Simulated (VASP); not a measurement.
A run of VASP 6.6.1 is set up as follows.

File INCAR:

```
  ALGO = Fast
  EDIFF = 1E-6
  ENCUT = 520
  GGA = PE
  ISIF = 2
  ISMEAR = 0
  LASPH = True
  LCHARG = False
  LREAL = False
  LWAVE = False
  NBANDS = 19
  NELM = 100
  PREC = Accurate
  SIGMA = 0.01
```

KPOINTS

```
k-points
0
Gamma
  6 6 6
```

Contents of POSCAR:

```
ZrS2
1.0
    1.7823799421      1.0290575394      6.1727897769
   -1.7823799421      1.0290575394      6.1727897769
    0.0000000000     -2.0581150787      6.1727897769
Zr S
1 2
Direct
   -0.0001166496     -0.0001166496     -0.0001166496
    0.4178923881      0.4178923881      0.4178923881
    0.2488909281      0.2488909281      0.2488909281
```

Potentials or basis: VASP PAW PBE potentials, release 64 (Zr_sv, S).

The run is started by

```console
$ cat potpaw_PBE.64/Zr_sv/POTCAR potpaw_PBE.64/S/POTCAR > POTCAR
$ mpirun -np 1 vasp_std > vasp.out
```

Q: Estimate the band gap on the k mesh.

A: 0.22 eV, indirect (least direct gap 1.00 eV).

Q: What does it give for the pressure?

A: 1.3 GPa.

Forces on the atoms (eV/Å):
```
Zr   0.000  0.000 -0.005
S    0.000  0.000  0.047
S    0.000  0.000 -0.042
```

A k mesh can miss the band edges.

The PBE single point behind this (3 atoms in its input) needed 2.1 min of wall time on one MPI rank of Intel Xeon Platinum 8488C (Sapphire Rapids). The host was shared, so the time is rough.
